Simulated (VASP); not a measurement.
# CdTe in VASP: further runs

CdTe is run at these levels: r2SCAN; tasks: single point.

Everything below comes from runs of VASP 6.6.1. Logs are shortened: lines on timing, memory, paths and dates and some standing lists are left out, and cuts for length are marked.

**The experiment to reproduce.**

A printed reference work, data compilation reports, for a bulk crystal of CdTe at 0 K: band gap 1.607 eV.

The results are compared with them further down.

## (1) The cell of the first run

Symmetry: I-4m2, No. 119, tetragonal system. The conventional cell has a = 4.636 Å, b = 4.636 Å, c = 6.523 Å, α = 90.00°, β = 90.00°, γ = 90.00°. Within 3.7 Å of Cd (site symmetry -4m2) lie 4 Te at 2.83 Å. Te (site symmetry -4m2) has 4 Cd at 2.83 Å within 3.7 Å.

## (2) Single point, r2SCAN (z stretched by -0.5 %, x and y held)

Input file POSCAR:

```
CdTe
1.0
    0.0000000000      3.2778776580      3.2614882698
    3.2778776580      0.0000000000      3.2614882698
    3.2778776580      3.2778776580      0.0000000000
Cd Te
1 1
Direct
    0.0000000000      0.0000000000      0.0000000000
    0.7500000000      0.7500000000      0.7500000000
```

Input file INCAR.step1:

```
  ALGO = Normal
  EDIFF = 1E-5
  ENCUT = 550
  GGA = PE
  GGA_COMPAT = F
  ISMEAR = 0
  LASPH = T
  LCHARG = F
  LREAL = F
  LWAVE = T
  NBANDS = 16
  NELM = 120
  PREC = Accurate
  SIGMA = 0.01
```

Input file INCAR.step2:

```
  ALGO = Normal
  EDIFF = 1E-6
  ENCUT = 550
  GGA_COMPAT = F
  ISIF = 2
  ISMEAR = 0
  ISTART = 1
  LASPH = T
  LCHARG = F
  LMIXTAU = T
  LREAL = F
  LWAVE = F
  METAGGA = R2SCAN
  NBANDS = 16
  NELM = 120
  PREC = Accurate
  SIGMA = 0.01
```

Input file KPOINTS:

```
k-points
0
Gamma
  6 6 6
```

Potentials or basis: VASP PAW PBE potentials, release 64 (Cd, Te).

Command:

```sh
$ cat potpaw_PBE.64/Cd/POTCAR potpaw_PBE.64/Te/POTCAR > POTCAR
$ cp INCAR.step1 INCAR
$ mpirun -np 1 vasp_std > vasp.out
$ cp INCAR.step2 INCAR
$ mpirun -np 1 vasp_std > vasp.out
```

OUTCAR:

```text
EDIFF = 1E-6
   ENCUT = 550
   ISIF = 2
   ISMEAR = 0
   ISTART = 1
   LASPH = T
   LREAL = F
   METAGGA = R2SCAN
   NELM = 120
   PREC = Accurate

 ion  position               nearest neighbor table
   1  0.000  0.000  0.000-   2 2.83   2 2.83   2 2.83   2 2.83
   2  0.750  0.750  0.750-   1 2.83   1 2.83   1 2.83   1 2.83

  LATTYP: Found a body centered tetragonal cell.
 ALAT       =     4.6356190397
 C/A-ratio  =     1.4071424946

  Lattice vectors:

 A1 = (   0.0000000000,  -3.2778776580,  -3.2614882698)
 A2 = (   0.0000000000,   3.2778776580,  -3.2614882698)
 A3 = (   3.2778776580,   0.0000000000,   3.2614882698)

Analysis of symmetry for initial positions (statically):
=====================================================================
 Subroutine PRICEL returns:
 Original cell was already a primitive cell.

 Routine SETGRP: Setting up the symmetry group for a
 body centered tetragonal supercell.

 Subroutine GETGRP returns: Found  8 space group operations
 (whereof  8 operations were pure point group operations)
 out of a pool of 16 trial point group operations.

The static configuration has the point symmetry D_2d.

Analysis of symmetry for dynamics (positions and initial velocities):
=====================================================================
 Subroutine PRICEL returns:
 Original cell was already a primitive cell.

 Routine SETGRP: Setting up the symmetry group for a
 body centered tetragonal supercell.

 Subroutine GETGRP returns: Found  8 space group operations
 (whereof  8 operations were pure point group operations)
 out of a pool of 16 trial point group operations.

The dynamic configuration has the point symmetry D_2d.

 Subroutine INISYM returns: Found  8 space group operations
 (whereof  8 operations are pure point group operations),
 and found     1 'primitive' translations

----------------------------------------------------------------------------------------

                                     Primitive cell

  volume of cell :      70.0860

  direct lattice vectors                    reciprocal lattice vectors
     0.000000000  3.277877658  3.261488270    -0.152537725  0.152537725  0.153304246
     3.277877658  0.000000000  3.261488270     0.152537725 -0.152537725  0.153304246
     3.277877658  3.277877658  0.000000000     0.152537725  0.152537725 -0.153304246

  length of vectors
     4.624044515  4.624044515  4.635619040     0.264646381  0.264646381  0.264646381

  position of ions in fractional coordinates (direct lattice)
     0.000000000  0.000000000  0.000000000
     0.750000000  0.750000000  0.750000000

  ion indices of the primitive-cell ions
   primitive index   ion index
                 1           1
                 2           2

----------------------------------------------------------------------------------------

 KPOINTS: k-points

Automatic generation of k-mesh.
 Grid dimensions read from file:
 generate k-points for:    6    6    6

 Generating k-lattice:

  Cartesian coordinates                     Fractional coordinates (reciprocal lattice)
    -0.025422954  0.025422954  0.025550708     0.166666667  0.000000000  0.000000000
     0.025422954 -0.025422954  0.025550708     0.000000000  0.166666667  0.000000000
     0.025422954  0.025422954 -0.025550708     0.000000000  0.000000000  0.166666667

  Length of vectors
     0.044107730  0.044107730  0.044107730

  Shift w.r.t. Gamma in fractional coordinates (k-lattice)
     0.000000000  0.000000000  0.000000000

 Subroutine IBZKPT returns following result:
 ===========================================

 Found     30 irreducible k-points:

 Following reciprocal coordinates:
            Coordinates               Weight
  0.000000  0.000000  0.000000      1.000000
  0.166667  0.000000  0.000000      8.000000
  0.333333  0.000000  0.000000      8.000000
  0.500000  0.000000  0.000000      4.000000
  0.166667  0.166667  0.000000      2.000000
  0.333333  0.166667  0.000000      8.000000
[... 16 lines left out ...]
  0.333333  0.000000  0.333333      4.000000
  0.500000  0.000000  0.333333     16.000000
 [... further k-points ...]
   k-points           NKPTS =     30   k-points in BZ     NKDIM =     30   number of bands    NBANDS=     16
   number of dos      NEDOS =    301   number of ions     NIONS =      2
   total plane-waves  NPLWV =  46656
   dimension x,y,z NGX =    36 NGY =   36 NGZ =   36
   dimension x,y,z NGXF=    72 NGYF=   72 NGZF=   72
   ions per type =               1   1
   NGX,Y,Z   is equivalent  to a cutoff of  12.94, 12.94, 12.91 a.u.
   NGXF,Y,Z  is equivalent  to a cutoff of  25.89, 25.89, 25.82 a.u.
 SYSTEM =  unknown system
   PREC   = accura    normal or accurate (medium, high low for compatibility)
   ISTART =      1    job   : 0-new  1-cont  2-samecut
   ICHARG =      0    charge: 1-file 2-atom 10-const
   ISPIN  =      1    spin polarized calculation?
   LNONCOLLINEAR =      F non collinear calculations
   LSORBIT =      F    spin-orbit coupling
   LASPH  =      T    aspherical Exc in radial PAW
   ENCUT  =  550.0 eV  40.42 Ry    6.36 a.u.   8.84  8.84  8.86*2*pi/ulx,y,z
   NELM   =    120;   NELMIN=  2; NELMDL=  0     # of ELM steps
   EDIFF  = 0.1E-05   stopping-criterion for ELM
   LREAL  =      F    real-space projection
   EDIFFG = 0.1E-04   stopping-criterion for IOM
   NSW    =      0    number of steps for IOM
   IBRION =     -1    ionic relax: 0-MD 1-quasi-New 2-CG
   NFREE  =      0    steps in history (QN), initial steepest desc. (CG)
   ISIF   =      2    stress and relaxation
   ISYM   =      2    0-nonsym 1-usesym 2-fastsym
   POTIM  = 0.5000    time-step for ionic-motion
   TEBEG  =    0.0;   TEEND  =   0.0 temperature during run
   PSTRESS=    0.0 pullay stress
   NELECT =      18.0000    total number of electrons
   NUPDOWN=      -1.0000    fix difference up-down
   EMIN   =  10.00;   EMAX   =-10.00  energy-range for DOS
   EFERMI =   0.00;   METHOD = LEGACY
   ISMEAR =     0;   SIGMA  =   0.01  broadening in eV -4-tet -1-fermi 0-gaus
   EFERMI_NEDOS =   21; number of points for ismear=-14 and -15
   IALGO  =     38    algorithm
   IMIX   =      4    mixing-type and parameters
     AMIX     =   0.40;   BMIX     =  1.00
     AMIX_MAG =   1.60;   BMIX_MAG =  1.00
  volume/ion in A,a.u.               =      35.04       236.48
  Fermi-wavevector in a.u.,A,eV,Ry     =   1.040611  1.966470 14.733368  1.082872
  Thomas-Fermi vector in A             =   2.175195
   LORBIT       =      0    0 simple, 1 ext, 2 COOP (PROOUT), +10 PAW based schemes
   METAGGA = R2SCAN    functional components
   LHFCALC =     F    Hartree Fock is set to
   AEXX    =    0.0000 exact exchange contribution
   IVDW    =     0    specifies the selected vdW correction
   LEPSILON=     F    determine dielectric tensor
   LRPA    =     F    only Hartree local field effects (RPA)
 non-spin polarized calculation
 Gauss-broadening in eV      SIGMA  =   0.01
  energy-cutoff  :      550.00
  volume of cell :       70.09
 maximum number of plane-waves:      2085
   NGX = 17   NGY = 17   NGZ = 17

 number of electron      18.0000004 magnetization

 Free energy of the ion-electron system (eV)
  ---------------------------------------------------
  ext. energy  EPLUGINS =         0.00000000
  ---------------------------------------------------
  free energy    TOTEN  =       -46.64074741 eV

  energy without entropy =      -46.64074741  energy(sigma->0) =      -46.64074741

 E-fermi :   1.9388     XC(G=0):  -8.9672

 val. band max:        1.8490147485   @ k =   0.0000   0.0000   0.0000
 cond. band min:       3.0142402353   @ k =   0.0000   0.0000   0.0000
 fundamental gap:      1.1652254868
 Fermi energy:         1.9387861895

 k-point     1 :       0.0000    0.0000    0.0000
  band No.  band energies     occupation
      1      -9.5185      2.00000
      2      -6.6298      2.00000
      3      -6.6298      2.00000
      4      -6.6286      2.00000
      5      -6.3679      2.00000
      6      -6.3674      2.00000
[... 8 lines left out ...]
     15      11.5813      0.00000
     16      11.6501      0.00000

 k-point     2 :       0.1667    0.0000    0.0000
  band No.  band energies     occupation
      1      -9.4220      2.00000
      2      -6.6116      2.00000
      3      -6.6107      2.00000
      4      -6.5417      2.00000
      5      -6.3686      2.00000
      6      -6.3685      2.00000
[... 8 lines left out ...]
     15      10.7225      0.00000
     16      10.7721      0.00000

 k-point     3 :       0.3333    0.0000    0.0000
  band No.  band energies     occupation
      1      -9.2305      2.00000
      2      -6.5798      2.00000
      3      -6.5787      2.00000
      4      -6.3651      2.00000
      5      -6.3644      2.00000
      6      -6.2585      2.00000
[... 8 lines left out ...]
     15      11.1740      0.00000
     16      11.1785      0.00000

 k-point     4 :       0.5000    0.0000    0.0000
  band No.  band energies     occupation
      1      -9.1373      2.00000
      2      -6.5671      2.00000
      3      -6.5658      2.00000
      4      -6.3598      2.00000
      5      -6.3587      2.00000
      6      -6.0165      2.00000
[... 8 lines left out ...]
     15      12.6390      0.00000
     16      12.6726      0.00000

 k-point     5 :       0.1667    0.1667    0.0000
  band No.  band energies     occupation
      1      -9.3897      2.00000
      2      -6.5931      2.00000
      3      -6.5931      2.00000
      4      -6.5397      2.00000
      5      -6.3738      2.00000
      6      -6.3603      2.00000
[... 8 lines left out ...]
     15      11.5062      0.00000
     16      11.8355      0.00000

 k-point     6 :       0.3333    0.1667    0.0000
  band No.  band energies     occupation
      1      -9.2310      2.00000
      2      -6.5671      2.00000
      3      -6.5574      2.00000
      4      -6.4144      2.00000
      5      -6.3544      2.00000
      6      -6.2831      2.00000
[... 8 lines left out ...]
     15      12.0509      0.00000
     16      12.0743      0.00000

 k-point     7 :       0.5000    0.1667    0.0000
  band No.  band energies     occupation
      1      -9.1086      2.00000
      2      -6.5511      2.00000
      3      -6.5419      2.00000
      4      -6.3830      2.00000
      5      -6.3557      2.00000
      6      -5.9898      2.00000
[... 8 lines left out ...]
     15      12.3799      0.00000
     16      12.7388      0.00000

 k-point     8 :      -0.3333    0.1667    0.0000
  band No.  band energies     occupation
      1      -9.1393      2.00000
      2      -6.5560      2.00000
      3      -6.5520      2.00000
      4      -6.3700      2.00000
      5      -6.3694      2.00000
      6      -6.0728      2.00000
[... 8 lines left out ...]
     15      11.5175      0.00000
     16      12.6844      0.00000

 k-point     9 :      -0.1667    0.1667    0.0000
  band No.  band energies     occupation
      1      -9.2948      2.00000
      2      -6.5909      2.00000
      3      -6.5747      2.00000
      4      -6.4097      2.00000
      5      -6.3761      2.00000
      6      -6.3452      2.00000
[... 8 lines left out ...]
     15      11.2887      0.00000
     16      12.1072      0.00000
[... 172 lines left out ...]
 k-point    19 :       0.5000    0.3333    0.1667
  band No.  band energies     occupation
      1      -9.1094      2.00000
      2      -6.5355      2.00000
      3      -6.5267      2.00000
      4      -6.4065      2.00000
      5      -6.3547      2.00000
      6      -6.0441      2.00000
[... 8 lines left out ...]
     15      12.6626      0.00000
     16      13.7767      0.00000

 k-point    20 :      -0.3333    0.3333    0.1667
  band No.  band energies     occupation
      1      -9.0515      2.00000
      2      -6.5260      2.00000
      3      -6.5130      2.00000
      4      -6.3906      2.00000
      5      -6.3639      2.00000
      6      -5.8654      2.00000
[... 8 lines left out ...]
     15      12.8611      0.00000
     16      13.5445      0.00000

 k-point    21 :      -0.1667    0.3333    0.1667
  band No.  band energies     occupation
      1      -9.1104      2.00000
      2      -6.5358      2.00000
      3      -6.5261      2.00000
      4      -6.4050      2.00000
      5      -6.3553      2.00000
      6      -6.0481      2.00000
[... 8 lines left out ...]
     15      12.6156      0.00000
     16      13.7437      0.00000

 k-point    22 :      -0.3333    0.5000    0.1667
  band No.  band energies     occupation
      1      -9.0224      2.00000
      2      -6.4995      2.00000
      3      -6.4970      2.00000
      4      -6.4143      2.00000
      5      -6.3541      2.00000
      6      -5.8149      2.00000
[... 8 lines left out ...]
     15      13.3589      0.00000
     16      13.7597      0.00000

 k-point    23 :       0.3333    0.0000    0.3333
  band No.  band energies     occupation
      1      -9.1408      2.00000
      2      -6.5145      2.00000
      3      -6.5121      2.00000
      4      -6.4493      2.00000
      5      -6.3455      2.00000
      6      -6.1685      2.00000
[... 8 lines left out ...]
     15      12.5678      0.00000
     16      14.2634      0.00000

 k-point    24 :       0.5000    0.0000    0.3333
  band No.  band energies     occupation
      1      -9.0519      2.00000
      2      -6.5084      2.00000
      3      -6.4925      2.00000
      4      -6.4285      2.00000
      5      -6.3464      2.00000
      6      -5.9246      2.00000
[... 8 lines left out ...]
     15      13.0020      0.00000
     16      13.8001      0.00000

 [... further k-points ...]

------------------------ aborting loop because EDIFF is reached ----------------------------------------

  FORCE on cell =-STRESS in cart. coord.  units (eV):
  Direction    XX          YY          ZZ          XY          YZ          ZX
  --------------------------------------------------------------------------------------
  -------------------------------------------------------------------------------------
  Total        0.1420242      0.1420242      0.1785036      0.0000000      0.0000000      0.0000000
  in kB        3.2466963      3.2466963      4.0806209      0.0000000      0.0000000      0.0000000
  external PRESSURE =       3.5246711 kB  Pullay stress =       0.0000000 kB

 VOLUME and BASIS-vectors are now :
 -----------------------------------------------------------------------------
  energy-cutoff  :      550.00
  volume of cell :       70.09
      direct lattice vectors                 reciprocal lattice vectors
     0.000000000  3.277877658  3.261488270    -0.152537725  0.152537725  0.153304246
     3.277877658  0.000000000  3.261488270     0.152537725 -0.152537725  0.153304246
     3.277877658  3.277877658  0.000000000     0.152537725  0.152537725 -0.153304246

 POSITION                                       TOTAL-FORCE (eV/Angst)
 -----------------------------------------------------------------------------------
      0.00000      0.00000      0.00000         0.000000      0.000000     -0.000000
      4.91682      4.91682      4.89223        -0.000000     -0.000000      0.000000
 -----------------------------------------------------------------------------------
    total drift:                               -0.000000     -0.000000     -0.000000

  FREE ENERGIE OF THE ION-ELECTRON SYSTEM (eV)
  ---------------------------------------------------
  free  energy   TOTEN  =       -46.6407474096 eV

  energy  without entropy=      -46.6407474096  energy(sigma->0) =      -46.64074741
```

Wall time 3.8 min (1 thread of Intel Xeon 8481C, shared host); peak memory 0.23 GiB.

What came out:

```yaml
Free_energy: -46.6407 eV
Pressure: 0.4 GPa
Band_gap_on_the_k_mesh: 1.17 eV
```

Stress tensor (GPa, compression positive):
```
0.32 0.00 0.00
0.00 0.32 0.00
0.00 0.00 0.41
```

Levels at points of the mesh, in eV from the valence-band top:
| k point | band 5 | band 6 | band 7 | band 8 | band 9 | band 10 | band 11 | band 12 | band 13 | band 14 |
| --- | --- | --- | --- | --- | --- | --- | --- | --- | --- | --- |
| (0.00, 0.00, 0.00) | -8.22 | -8.22 | -0.02 | -0.02 | 0.00 | 1.17 | 5.04 | 5.04 | 5.04 | 7.87 |
| (0.50, 0.00, 0.00) | -8.21 | -7.87 | -4.34 | -0.77 | -0.75 | 2.19 | 5.57 | 5.60 | 7.38 | 9.11 |
| (0.50, 0.50, 0.00) | -8.19 | -7.72 | -4.20 | -1.84 | -1.84 | 2.92 | 2.95 | 9.31 | 9.65 | 9.65 |
| (0.50, 0.00, 0.50) | -8.19 | -7.73 | -4.23 | -1.82 | -1.81 | 2.94 | 2.99 | 9.27 | 9.63 | 9.67 |

Caveat: the cell differs from its parent crystal (z stretched by -0.5 %, x and y held); the PAW data sets were made with another functional, which shifts forces and pressure a little; spin-orbit coupling is left out, which moves the levels of the heavy elements.

[end of part 1 of 2]
